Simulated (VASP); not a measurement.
# Input and output of a VASP PBE single-point calculation on Rb$_{2}$Te (strained antifluorite)

INCAR

```
SIGMA = 0.02
IBRION = -1
LREAL = .FALSE.
LCHARG = .FALSE.
LWAVE = .FALSE.
PREC = Accurate
NSW = 0
ISIF = 2
NBANDS = 19
ISMEAR = -1
LASPH = .TRUE.
ENCUT = 520
NELM = 120
EDIFF = 1E-7
GGA = PE
```

KPOINTS

```
KPOINTS created by Atomic Simulation Environment
0
Gamma
6 6 6
0 0 0
```

KPOINTS_OPT

```
special points
7
Reciprocal
0.0000000000 0.0000000000 0.0000000000 1
0.5000000000 0.0000000000 0.5000000000 1
0.6250000000 0.2500000000 0.6250000000 1
0.3750000000 0.3750000000 0.7500000000 1
0.5000000000 0.5000000000 0.5000000000 1
0.5000000000 0.2500000000 0.7500000000 1
0.0000000000 0.5000000000 0.5000000000 1
```

POSCAR

```
Te Rb
 1.0000000000000000
     0.0000000000000000    4.3193588922000004    4.3193588922000004
     4.3193588922000004    0.0000000000000000    4.3193588922000004
     4.3193588922000004    4.3193588922000004    0.0000000000000000
 Te  Rb
   1   2
Cartesian
  0.0000000000000000  0.0000000000000000  0.0000000000000000
  2.1596794460999997  2.1596794460999997  2.1596794460999997
  6.4790383383000005  6.4790383383000005  6.4790383383000005
```

VASP ran with the recommended PBE PAW datasets (24 valence electrons in the cell).

Command

```
mpirun -np 1 vasp_std
```

From OUTCAR

```
k-points           NKPTS =     16   k-points in BZ     NKDIM =     16   number of bands    NBANDS=     19

   NELECT =      24.0000    total number of electrons

   dimension x,y,z NGX =    48 NGY =   48 NGZ =   48
   dimension x,y,z NGXF=    96 NGYF=   96 NGZF=   96

  energy-cutoff  :      520.00
  volume of cell :      161.17
      direct lattice vectors                 reciprocal lattice vectors
     0.000000000  4.319358892  4.319358892    -0.115757920  0.115757920  0.115757920
     4.319358892  0.000000000  4.319358892     0.115757920 -0.115757920  0.115757920
     4.319358892  4.319358892  0.000000000     0.115757920  0.115757920 -0.115757920

 k-points in reciprocal lattice and weights: KPOINTS created by Atomic Simulation Env
   0.00000000  0.00000000  0.00000000       0.005
   0.16666667  0.00000000  0.00000000       0.037
   0.33333333  0.00000000  0.00000000       0.037
   0.50000000  0.00000000  0.00000000       0.019
   0.16666667  0.16666667  0.00000000       0.028
   0.33333333  0.16666667  0.00000000       0.111
   0.50000000  0.16666667  0.00000000       0.111
  -0.33333333  0.16666667  0.00000000       0.111
   ...

 E-fermi :   0.3851

 k-point     1 :       0.0000    0.0000    0.0000
  band No.  band energies     occupation
      1     -26.6548      2.00000
      2     -26.6228      2.00000
      3     -10.8352      2.00000
      4     -10.8352      2.00000
      5     -10.8352      2.00000
      6     -10.6746      2.00000
      7     -10.6746      2.00000
      8     -10.6746      2.00000
      9      -8.6441      2.00000
     10      -0.3164      2.00000
     11      -0.3164      2.00000
     12      -0.3164      2.00000
     13       1.7207      0.00000
     14       4.2421      0.00000
     15       4.2421      0.00000
     16       6.1521      0.00000
     17       6.1521      0.00000
     18       6.1521      0.00000
     19       6.3895      0.00000

 k-point     2 :       0.1667    0.0000    0.0000
  band No.  band energies     occupation
      1     -26.6526      2.00000
      2     -26.6249      2.00000
      3     -10.8316      2.00000
      4     -10.8258      2.00000
      5     -10.8258      2.00000
      6     -10.7069      2.00000
      7     -10.6866      2.00000
      8     -10.6866      2.00000
      9      -8.6012      2.00000
     10      -0.4757      2.00000
     11      -0.2894      2.00000
     12      -0.2894      2.00000
     13       2.1961      0.00000
     14       4.2780      0.00000
     15       4.2780      0.00000
     16       5.5785      0.00000
     17       5.8841      0.00000
     18       6.1797      0.00000
     19       6.1797      0.00000

 k-point     3 :       0.3333    0.0000    0.0000
  band No.  band energies     occupation
      1     -26.6466      2.00000
      2     -26.6306      2.00000
      3     -10.8338      2.00000
      4     -10.7991      2.00000
      5     -10.7991      2.00000
      6     -10.7577      2.00000
      7     -10.7184      2.00000
      8     -10.7184      2.00000
      9      -8.5206      2.00000
     10      -0.6546      2.00000
     11      -0.2347      2.00000
     12      -0.2347      2.00000
     13       3.0478      0.00000
     14       4.4109      0.00000
     15       4.4109      0.00000
     16       4.6160      0.00000
     17       5.6641      0.00000
     18       6.0253      0.00000
     19       6.0253      0.00000

 k-point     4 :       0.5000    0.0000    0.0000
  band No.  band energies     occupation
      1     -26.6385      2.00000
      2     -26.6385      2.00000
      3     -10.8455      2.00000
      4     -10.7706      2.00000
      5     -10.7643      2.00000
      6     -10.7643      2.00000
      7     -10.7556      2.00000
      8     -10.7556      2.00000
      9      -8.4828      2.00000
     10      -0.7042      2.00000
     11      -0.2070      2.00000
     12      -0.2070      2.00000
     13       3.5484      0.00000
     14       3.9606      0.00000
     15       4.5221      0.00000
     16       4.5221      0.00000
     17       5.9994      0.00000
     18       5.9995      0.00000
     19       6.1512      0.00000

 k-point     5 :       0.1667    0.1667    0.0000
  band No.  band energies     occupation
      1     -26.6520      2.00000
      2     -26.6254      2.00000
      3     -10.8456      2.00000
      4     -10.8456      2.00000
      5     -10.7849      2.00000
      6     -10.7600      2.00000
      7     -10.6682      2.00000
      8     -10.6682      2.00000
      9      -8.5882      2.00000
     10      -0.5385      2.00000
     11      -0.2709      2.00000
     12      -0.2709      2.00000
     13       2.3534      0.00000
     14       4.0630      0.00000
     15       4.4124      0.00000
     16       5.4430      0.00000
     17       6.0173      0.00000
     18       6.0371      0.00000
     19       6.0371      0.00000

 k-point     6 :       0.3333    0.1667    0.0000
  band No.  band energies     occupation
      1     -26.6478      2.00000
      2     -26.6293      2.00000
      3     -10.8617      2.00000
      4     -10.8432      2.00000
      5     -10.8222      2.00000
      6     -10.7379      2.00000
      7     -10.6812      2.00000
      8     -10.6750      2.00000
      9      -8.5232      2.00000
     10      -0.6644      2.00000
     11      -0.2571      2.00000
     12      -0.2217      2.00000
     13       3.0522      0.00000
     14       3.9323      0.00000
     15       4.5903      0.00000
     16       4.8219      0.00000
     17       5.5668      0.00000
     18       5.9838      0.00000
     19       6.3019      0.00000

 k-point     7 :       0.5000    0.1667    0.0000
  band No.  band energies     occupation
      1     -26.6412      2.00000
      2     -26.6358      2.00000
      3     -10.9000      2.00000
      4     -10.8259      2.00000
      5     -10.8175      2.00000
      6     -10.7176      2.00000
      7     -10.7037      2.00000
      8     -10.6943      2.00000
      9      -8.4738      2.00000
     10      -0.6615      2.00000
     11      -0.3011      2.00000
     12      -0.1907      2.00000
     13       3.4649      0.00000
     14       3.8717      0.00000
     15       4.6516      0.00000
     16       4.7043      0.00000
     17       5.7129      0.00000
     18       5.7153      0.00000
     19       6.4365      0.00000

 k-point     8 :      -0.3333    0.1667    0.0000
  band No.  band energies     occupation
      1     -26.6431      2.00000
      2     -26.6339      2.00000
      3     -10.8965      2.00000
      4     -10.8101      2.00000
      5     -10.7745      2.00000
      6     -10.7581      2.00000
      7     -10.7454      2.00000
      8     -10.6664      2.00000
      9      -8.4855      2.00000
     10      -0.6315      2.00000
     11      -0.3157      2.00000
     12      -0.2094      2.00000
     13       3.4060      0.00000
     14       3.9709      0.00000
     15       4.5121      0.00000
     16       4.7955      0.00000
     17       5.6353      0.00000
     18       5.6771      0.00000
     19       6.2040      0.00000

 k-point     9 :      -0.1667    0.1667    0.0000
  band No.  band energies     occupation
      1     -26.6493      2.00000
      2     -26.6280      2.00000
      3     -10.8641      2.00000
      4     -10.7985      2.00000
      5     -10.7896      2.00000
      6     -10.7641      2.00000
      7     -10.7259      2.00000
      8     -10.6621      2.00000
      9      -8.5477      2.00000
     10      -0.5879      2.00000
     11      -0.2801      2.00000
     12      -0.2590      2.00000
     13       2.7869      0.00000
     14       4.2291      0.00000
     15       4.2902      0.00000
     16       5.2902      0.00000
     17       5.3794      0.00000
     18       5.9503      0.00000
     19       6.1438      0.00000

 k-point    10 :       0.3333    0.3333    0.0000
  band No.  band energies     occupation
      1     -26.6465      2.00000
      2     -26.6305      2.00000
      3     -10.9168      2.00000
      4     -10.8661      2.00000
      5     -10.8661      2.00000
      6     -10.6816      2.00000
      7     -10.6554      2.00000
      8     -10.6554      2.00000
      9      -8.4895      2.00000
     10      -0.7869      2.00000
     11      -0.1834      2.00000
     12      -0.1834      2.00000
     13       3.1143      0.00000
     14       4.0863      0.00000
     15       4.2430      0.00000
     16       4.8601      0.00000
     17       5.9989      0.00000
     18       5.9989      0.00000
     19       6.5047      0.00000

 ...

  Total       -0.1230143     -0.1230143     -0.1230143      0.0000000      0.0000000      0.0000000
  in kB       -1.2228642     -1.2228642     -1.2228642      0.0000000      0.0000000      0.0000000
  external PRESSURE =      -1.2228642 kB  Pullay stress =       0.0000000 kB

 POSITION                                       TOTAL-FORCE (eV/Angst)
 -----------------------------------------------------------------------------------
      0.00000      0.00000      0.00000        -0.000000     -0.000000     -0.000000
      2.15968      2.15968      2.15968        -0.000000     -0.000000     -0.000000
      6.47904      6.47904      6.47904         0.000000      0.000000      0.000000
 -----------------------------------------------------------------------------------
    total drift:                               -0.000000     -0.000000      0.000000

  FREE ENERGIE OF THE ION-ELECTRON SYSTEM (eV)
  ---------------------------------------------------
  free  energy   TOTEN  =        -8.0388500817 eV

  energy  without entropy=       -8.0388500817  energy(sigma->0) =       -8.03885008
```

| Item | Value |
| --- | --- |
| gap between bands v and c | 1.86 eV |
| least direct gap | 2.04 eV |
| pressure | -0.1 GPa |

Band v is the last that the valence electrons fill when counted band by band, and c is the next.

The run took about 80 s on one core of a shared host (Intel Xeon Platinum 8488C) and held 0.35 GiB at most.
